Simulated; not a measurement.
Method: DFT PBE, scalar-relativistic, plane waves, PAW. All cells share a 420 eV cutoff and Γ-centred k meshes spaced at most about 0.3 Å⁻¹ (about 0.25 or finer for metals, 2π included). No spin polarisation.

Temperature and zero-point effects are left out.

Compare these two cells of MgCd3O4, each relaxed at this level.

A.

```
CELL_PARAMETERS angstrom
3.30768 0.00000 0.00000
0.00000 3.30768 0.00000
0.00000 0.00000 9.33048
ATOMIC_POSITIONS crystal
Mg 0.00000 0.00000 0.00000
Cd 0.50000 0.50000 0.24330
Cd 0.00000 0.00000 0.50000
Cd 0.50000 0.50000 0.75670
O 0.00000 0.00000 0.23225
O 0.50000 0.50000 0.50000
O 0.00000 0.00000 0.76775
O 0.50000 0.50000 0.00000
```

B.

```
CELL_PARAMETERS angstrom
4.68005 0.00000 0.00000
0.00000 4.68005 0.00000
0.00000 0.00000 4.68005
ATOMIC_POSITIONS crystal
Mg 0.50000 0.50000 0.50000
Cd 0.50000 0.00000 0.00000
Cd 0.00000 0.00000 0.50000
Cd 0.00000 0.50000 0.00000
O 0.00000 0.50000 0.50000
O 0.50000 0.50000 0.00000
O 0.00000 0.00000 0.00000
O 0.50000 0.00000 0.50000
```

**Question.** Which arrangement of the elements on these sites is preferred, and by what margin?

**Answer.** A is lower, by 20 meV/atom. The two share one framework of sites and differ in which element sits where. A has Mg and Cd ordered on rock salt sites, space group P4/mmm (No. 123), 12.8 Å³/atom and no gap on its mesh; B has Mg and Cd ordered on rock salt sites, space group Pm-3m (No. 221), 12.8 Å³/atom and no gap. Counting O atoms around Cd and Mg (those within 1.25 times the shortest such distance or 1.15 times the sum of covalent radii), A and B both have Mg 6, Cd 6. Both come from invented guesses. The lowest form computed isn't among them: it has Mg and Cd ordered on rock salt sites, space group Pmmm (No. 47), 12.7 Å³/atom and lies 9 meV/atom below the best shown. Checks on B: imaginary modes on a 2×2×2 q mesh (to 119i cm⁻¹).

The k mesh leaves some 4 meV/atom of noise in the energy of each metallic cell. The zero gap of P4/mmm, Pm-3m may come from the functional, which often closes small gaps. Cells relaxed within their symmetry can be saddle points.
